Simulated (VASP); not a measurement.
# Settings for ZnS: deformation potentials

ZnS, P6_3mc (no. 186), 4 atoms in the cell. PBE, deformation potentials by finite strains; PAW potentials Zn, S (PBE set). VASP 6.6.1.

Wanted: gap deformation potential per relative change of volume within 0.05 eV; gap deformation potential per strain xx, mean over the states that are equal without strain within 0.05 eV.

Strains: hydrostatic, xx.

The series start from Step (strain, or relative change of volume): 0.01; Cutoff ENCUT (eV): 360; Mesh of the SCF: 7x7x4; SCF threshold EDIFF (eV): 1e-8; PREC: Accurate. Each series keeps the choices made before it, and each single choice may use up half of a tolerance. Times cover all steps of a run.

## Step (strain, or relative change of volume)

| Step (strain, or relative change of volume) | Gap deformation potential per relative change of volume (eV) | Gap deformation potential per strain xx, mean over the states that are equal without strain (eV) |
|---|---|---|
| 0.04 | -4.468 | -3.521 |
| 0.02 | -4.467 | -3.206 |
| 0.01 | -4.470 | -3.110 |
| 0.005 (reference) | -4.480 | -3.100 |

Chosen: 0.01, the loosest value from which every tighter one stays within half of the tolerance.

## Cutoff ENCUT (eV)

| Cutoff ENCUT (eV) | Gap deformation potential per relative change of volume (eV) | Gap deformation potential per strain xx, mean over the states that are equal without strain (eV) |
|---|---|---|
| 190 | -2.500 | -0.870 |
| 230 | -4.575 | -3.140 |
| 270 | -4.420 | -3.083 |
| 360 | -4.470 | -3.110 |
| 440 (reference) | -4.475 | -3.113 |

Chosen: 360.

## Mesh of the SCF

| Mesh of the SCF | Gap deformation potential per relative change of volume (eV) | Gap deformation potential per strain xx, mean over the states that are equal without strain (eV) |
|---|---|---|
| 3x3x2 | -4.520 | -3.135 |
| 4x4x2 | -4.480 | -3.115 |
| 5x5x3 | -4.465 | -3.102 |
| 7x7x4 | -4.470 | -3.110 |
| 9x9x5 (reference) | -4.470 | -3.107 |

Chosen: 4x4x2.

## SCF threshold EDIFF (eV)

| SCF threshold EDIFF (eV) | Gap deformation potential per relative change of volume (eV) | Gap deformation potential per strain xx, mean over the states that are equal without strain (eV) |
|---|---|---|
| 0.0001 | -4.490 | -3.117 |
| 1e-5 | -4.480 | -3.117 |
| 1e-6 | -4.485 | -3.115 |
| 1e-8 (reference) | -4.480 | -3.115 |

Chosen: 0.0001.

## PREC

| PREC | Gap deformation potential per relative change of volume (eV) | Gap deformation potential per strain xx, mean over the states that are equal without strain (eV) | Time (s) |
|---|---|---|---|
| Accurate | -4.490 | -3.117 | 152 |
| Normal | -4.490 | -3.130 | 147 |

Chosen: Accurate; no other choice that stays within half of the tolerance saves 30 % of the time.

## All choices together

| Input | Gap deformation potential per relative change of volume (eV) | Gap deformation potential per strain xx, mean over the states that are equal without strain (eV) |
|---|---|---|
| default ENCUT, PREC, EDIFF and LASPH (naive) | -4.462 | -3.117 |
| chosen settings | -4.490 | -3.117 |
| reference settings throughout | -4.480 | -3.130 |

The tolerance is met.

## The input

INCAR.step1:
```
SYSTEM = ZnS
  ALGO = Normal
  EDIFF = 1E-8
  EDIFFG = -0.001
  EFERMI = MIDGAP
  ENCUT = 360
  GGA = PE
  IBRION = 2
  ISIF = 3
  ISMEAR = 0
  LASPH = .TRUE.
  LCHARG = .FALSE.
  LREAL = .FALSE.
  LWAVE = .FALSE.
  NELM = 100
  NSW = 60
  PREC = Accurate
  SIGMA = 0.01
```

INCAR.step2, as INCAR.step1 but for:
```
- EDIFFG = -0.001
- IBRION = 2
- ISIF = 3
- NSW = 60
+ ISYM = 0
+ NBANDS = 26
```

INCAR.step3, as INCAR.step2 but for:
```
- EDIFF = 1E-8
- ISYM = 0
- NBANDS = 26
+ EDIFF = 1E-4
+ EDIFFG = -0.001
+ IBRION = 2
+ ISIF = 2
+ NSW = 40
```

INCAR.step4, as INCAR.step3 but for:
```
- EDIFFG = -0.001
- IBRION = 2
- ISIF = 2
- NSW = 40
+ ICORELEVEL = 1
+ NBANDS = 26
```

KPOINTS.step1:
```
k-points
0
Gamma
  9 9 5
```

KPOINTS.step2:
```
k-points
0
Gamma
  8 8 4
```

KPOINTS.step3:
```
Automatic mesh
0
Gamma
  4 4 2
  0 0 0
```

KPOINTS_OPT:
```
Gamma, valence top, conduction bottom
3
Reciprocal
 0.0000000000  0.0000000000  0.0000000000 1
 0.0000000000  0.0000000000  0.0000000000 1
 0.0000000000  0.0000000000  0.0000000000 1
```

POSCAR.step1:
```
ZnS
1.0
    3.8110000000      0.0000000000      0.0000000000
   -1.9055000000      3.3004228138      0.0000000000
    0.0000000000      0.0000000000      6.2340000000
Zn S
2 2
Direct
    0.6666666667      0.3333333333      0.5000000000
    0.3333333333      0.6666666667      0.0000000000
    0.6666666667      0.3333333333      0.8850000000
    0.3333333333      0.6666666667      0.3850000000
```

POSCAR.step2:
```
Zn S
 1.0000000000000000
     3.8436818995450346   -0.0000000000000000    0.0000000000000000
    -1.9218409497725173    3.3287261690493666   -0.0000000000000000
     0.0000000000000000    0.0000000000000000    6.3036850043433272
 Zn  S
   2   2
Direct
  0.6666666667000030  0.3333333332999970  0.5052463155834989
  0.3333333332999970  0.6666666667000030  0.0052463155834991
  0.6666666667000030  0.3333333332999970  0.8797536844164993
  0.3333333332999970  0.6666666667000030  0.3797536844164989
```

POSCAR.step3:
```
Zn S
 1.0000000000000000
     3.8308909566282092   -0.0000000000000000    0.0000000000000000
    -1.9154454783141046    3.3176488875451158   -0.0000000000000000
     0.0000000000000000    0.0000000000000000    6.2827077025885307
 Zn  S
   2   2
Direct
  0.6666666667000031  0.3333333332999970  0.5052463155834989
  0.3333333332999970  0.6666666667000031  0.0052463155834991
  0.6666666667000031  0.3333333332999970  0.8797536844164993
  0.3333333332999970  0.6666666667000031  0.3797536844164989
```

POSCAR.step4:
```
Zn S
   1.00000000000000
     3.8308909566282092    0.0000000000000000    0.0000000000000000
    -1.9154454783141046    3.3176488875451158    0.0000000000000000
     0.0000000000000000    0.0000000000000000    6.2827077025885307
  Zn              S
     2     2
Direct
     0.6666666667000030    0.3333333332999970    0.5054894902151080
     0.3333333332999970    0.6666666667000030    0.0054894902151080
     0.6666666667000030    0.3333333332999970    0.8795105097848900
     0.3333333332999970    0.6666666667000030    0.3795105097848900
```

POSCAR.step5:
```
Zn S
 1.0000000000000000
     3.8565155500780652   -0.0000000000000000    0.0000000000000000
    -1.9282577750390326    3.3398404364341858   -0.0000000000000000
     0.0000000000000000    0.0000000000000000    6.3247323471074681
 Zn  S
   2   2
Direct
  0.6666666667000030  0.3333333332999970  0.5052463155834988
  0.3333333332999969  0.6666666667000030  0.0052463155834991
  0.6666666667000030  0.3333333332999970  0.8797536844164991
  0.3333333332999969  0.6666666667000030  0.3797536844164989
```

POSCAR.step6:
```
Zn S
   1.00000000000000
     3.8565155500780652    0.0000000000000000    0.0000000000000000
    -1.9282577750390326    3.3398404364341858    0.0000000000000000
     0.0000000000000000    0.0000000000000000    6.3247323471074681
  Zn              S
     2     2
Direct
     0.6666666667000030    0.3333333332999970    0.5054419129080977
     0.3333333332999970    0.6666666667000030    0.0054419129080978
     0.6666666667000030    0.3333333332999970    0.8795580870919003
     0.3333333332999970    0.6666666667000030    0.3795580870919002
```

POSCAR.step7:
```
Zn S
 1.0000000000000000
     3.8052450805495841    0.0000000000000000    0.0000000000000000
    -1.9026225402747921    3.3287261690493666    0.0000000000000000
     0.0000000000000000    0.0000000000000000    6.3036850043433272
 Zn  S
   2   2
Direct
  0.6666666667000030  0.3333333332999970  0.5052463155834989
  0.3333333332999969  0.6666666667000030  0.0052463155834991
  0.6666666667000030  0.3333333332999970  0.8797536844164993
  0.3333333332999969  0.6666666667000030  0.3797536844164989
```

POSCAR.step8:
```
Zn S
   1.00000000000000
     3.8052450805495841    0.0000000000000000    0.0000000000000000
    -1.9026225402747921    3.3287261690493666    0.0000000000000000
     0.0000000000000000    0.0000000000000000    6.3036850043433272
  Zn              S
     2     2
Direct
     0.6664459286494119    0.3328918571988148    0.5059501111321038
     0.3335540713505883    0.6671081428011855    0.0059501111321036
     0.6655643918156935    0.3311287835313780    0.8790498888678943
     0.3344356081843066    0.6688712164686221    0.3790498888678944
```

POSCAR.step9:
```
Zn S
 1.0000000000000000
     3.8821187185404851    0.0000000000000000    0.0000000000000000
    -1.9410593592702425    3.3287261690493666    0.0000000000000000
     0.0000000000000000    0.0000000000000000    6.3036850043433272
 Zn  S
   2   2
Direct
  0.6666666667000030  0.3333333332999970  0.5052463155834989
  0.3333333332999970  0.6666666667000030  0.0052463155834991
  0.6666666667000030  0.3333333332999970  0.8797536844164993
  0.3333333332999970  0.6666666667000030  0.3797536844164989
```

POSCAR.step10:
```
Zn S
   1.00000000000000
     3.8821187185404851    0.0000000000000000    0.0000000000000000
    -1.9410593592702425    3.3287261690493666    0.0000000000000000
     0.0000000000000000    0.0000000000000000    6.3036850043433272
  Zn              S
     2     2
Direct
     0.6668891947142239    0.3337783893284388    0.5050308972292366
     0.3331108052857762    0.6662216106715613    0.0050308972292366
     0.6676894889975755    0.3353789778951421    0.8799691027707615
     0.3323105110024246    0.6646210221048582    0.3799691027707614
```

Commands (each step's output is kept before the next begins):
```
cat potpaw_PBE.64/Zn/POTCAR potpaw_PBE.64/S/POTCAR > POTCAR
cp INCAR.step1 INCAR
cp KPOINTS.step1 KPOINTS
cp POSCAR.step1 POSCAR
mpirun -np 2 vasp_std > vasp.out
cp CONTCAR POSCAR
cp INCAR.step2 INCAR
cp KPOINTS.step2 KPOINTS
cp POSCAR.step2 POSCAR
mpirun -np 2 vasp_std > vasp.out
cp INCAR.step3 INCAR
cp KPOINTS.step3 KPOINTS
cp POSCAR.step3 POSCAR
mpirun -np 2 vasp_std > vasp.out
cp INCAR.step4 INCAR
cp POSCAR.step4 POSCAR
mpirun -np 2 vasp_std > vasp.out
cp INCAR.step3 INCAR
cp POSCAR.step5 POSCAR
mpirun -np 2 vasp_std > vasp.out
cp INCAR.step4 INCAR
cp POSCAR.step6 POSCAR
mpirun -np 2 vasp_std > vasp.out
cp INCAR.step3 INCAR
cp POSCAR.step7 POSCAR
mpirun -np 2 vasp_std > vasp.out
cp INCAR.step4 INCAR
cp POSCAR.step8 POSCAR
mpirun -np 2 vasp_std > vasp.out
cp INCAR.step3 INCAR
cp POSCAR.step9 POSCAR
mpirun -np 2 vasp_std > vasp.out
cp INCAR.step4 INCAR
cp POSCAR.step10 POSCAR
mpirun -np 2 vasp_std > vasp.out
```

The naive input happens to agree within the tolerance here, in 122 s.

Limits: Shifts of single edges take the deepest core levels as the reference, which a strain moves a little too.

The chosen input took VASP 6.6.1 152 s on 2 cores (Intel Xeon 6975P-C (Granite Rapids)), a shared host.

## An input that fails: strain step below the numerical noise

It runs to its end, but against the unchanged starting input it is off by 1.970 eV in the gap deformation potential per relative change of volume, 0.640 eV in the gap deformation potential per strain xx, mean over the states that are equal without strain.

Step (strain; for the hydrostatic kind the relative change of volume): 0.01 becomes 2e-5.

Changes against the starting input:
```
(POSCAR.step10)
-     3.8821187185404851    0.0000000000000000    0.0000000000000000
-    -1.9410593592702425    3.3287261690493666    0.0000000000000000
+     3.8437587731830249    0.0000000000000000    0.0000000000000000
+    -1.9218793865915125    3.3287261690493666    0.0000000000000000
-     0.6665222073041125    0.3330444145082160    0.5048026194099533
-     0.3334777926958876    0.6669555854917840    0.0048026194099530
-     0.6680267474741941    0.3360534948483795    0.8801973805900447
-     0.3319732525258058    0.6639465051516205    0.3801973805900451
+     0.6666666667000030    0.3333333332999970    0.5052463155834985
+     0.3333333332999970    0.6666666667000030    0.0052463155834985
+     0.6666666667000030    0.3333333332999970    0.8797536844164995
+     0.3333333332999970    0.6666666667000030    0.3797536844164995
(POSCAR.step3)
-     3.8308909566282092   -0.0000000000000000    0.0000000000000000
-    -1.9154454783141046    3.3176488875451158   -0.0000000000000000
-     0.0000000000000000    0.0000000000000000    6.2827077025885307
+     3.8436562750844527   -0.0000000000000000    0.0000000000000000
+    -1.9218281375422264    3.3287039776155445   -0.0000000000000000
+     0.0000000000000000    0.0000000000000000    6.3036429799167131
-  0.6666666667000031  0.3333333332999970  0.5052463155834989
-  0.3333333332999970  0.6666666667000031  0.0052463155834991
-  0.6666666667000031  0.3333333332999970  0.8797536844164993
-  0.3333333332999970  0.6666666667000031  0.3797536844164989
+  0.6666666667000031  0.3333333332999970  0.5052463155834990
+  0.3333333332999970  0.6666666667000030  0.0052463155834991
+  0.6666666667000031  0.3333333332999970  0.8797536844164994
+  0.3333333332999970  0.6666666667000030  0.3797536844164990
(POSCAR.step4)
-     3.8308909566282092    0.0000000000000000    0.0000000000000000
-    -1.9154454783141046    3.3176488875451158    0.0000000000000000
-     0.0000000000000000    0.0000000000000000    6.2827077025885307
+     3.8436562750844527    0.0000000000000000    0.0000000000000000
+    -1.9218281375422264    3.3287039776155445    0.0000000000000000
+     0.0000000000000000    0.0000000000000000    6.3036429799167131
-     0.6666666667000030    0.3333333332999970    0.5052816761041102
-     0.3333333332999970    0.6666666667000030    0.0052816761041102
-     0.6666666667000030    0.3333333332999970    0.8797183238958878
-     0.3333333332999970    0.6666666667000030    0.3797183238958878
+     0.6666666667000030    0.3333333332999970    0.5052463155834985
+     0.3333333332999970    0.6666666667000030    0.0052463155834985
+     0.6666666667000030    0.3333333332999970    0.8797536844164995
+     0.3333333332999970    0.6666666667000030    0.3797536844164995
(POSCAR.step5)
-     3.8565155500780652   -0.0000000000000000    0.0000000000000000
-    -1.9282577750390326    3.3398404364341858   -0.0000000000000000
-     0.0000000000000000    0.0000000000000000    6.3247323471074681
+     3.8437075241764469   -0.0000000000000000    0.0000000000000000
+    -1.9218537620882234    3.3287483606311321   -0.0000000000000000
+     0.0000000000000000    0.0000000000000000    6.3037270290501048
-  0.6666666667000030  0.3333333332999970  0.5052463155834988
[... 16 lines left out ...]
-     0.6666666667000030    0.3333333332999970    0.8797664340006126
-     0.3333333332999970    0.6666666667000030    0.3797664340006126
+     0.6666666667000030    0.3333333332999970    0.5052463155834985
+     0.3333333332999970    0.6666666667000030    0.0052463155834985
+     0.6666666667000030    0.3333333332999970    0.8797536844164995
+     0.3333333332999970    0.6666666667000030    0.3797536844164995
(POSCAR.step7)
-     3.8052450805495841    0.0000000000000000    0.0000000000000000
-    -1.9026225402747921    3.3287261690493666    0.0000000000000000
+     3.8436050259070438    0.0000000000000000    0.0000000000000000
+    -1.9218025129535219    3.3287261690493666    0.0000000000000000
-  0.6666666667000030  0.3333333332999970  0.5052463155834989
-  0.3333333332999969  0.6666666667000030  0.0052463155834991
-  0.6666666667000030  0.3333333332999970  0.8797536844164993
-  0.3333333332999969  0.6666666667000030  0.3797536844164989
+  0.6666666667000031  0.3333333332999970  0.5052463155834989
+  0.3333333332999970  0.6666666667000030  0.0052463155834991
+  0.6666666667000031  0.3333333332999970  0.8797536844164993
+  0.3333333332999970  0.6666666667000030  0.3797536844164989
(POSCAR.step8)
-     3.8052450805495841    0.0000000000000000    0.0000000000000000
-    -1.9026225402747921    3.3287261690493666    0.0000000000000000
+     3.8436050259070438    0.0000000000000000    0.0000000000000000
+    -1.9218025129535219    3.3287261690493666    0.0000000000000000
-     0.6666950496961357    0.3333900992922626    0.5057349158807779
-     0.3333049503038643    0.6666099007077375    0.0057349158807780
-     0.6653214820104680    0.3306429639209274    0.8792650841192201
-     0.3346785179895318    0.6693570360790725    0.3792650841192201
+     0.6666666667000030    0.3333333332999970    0.5052463155834985
+     0.3333333332999970    0.6666666667000030    0.0052463155834985
+     0.6666666667000030    0.3333333332999970    0.8797536844164995
+     0.3333333332999970    0.6666666667000030    0.3797536844164995
(POSCAR.step9)
-     3.8821187185404851    0.0000000000000000    0.0000000000000000
-    -1.9410593592702425    3.3287261690493666    0.0000000000000000
+     3.8437587731830249    0.0000000000000000    0.0000000000000000
+    -1.9218793865915125    3.3287261690493666    0.0000000000000000
```
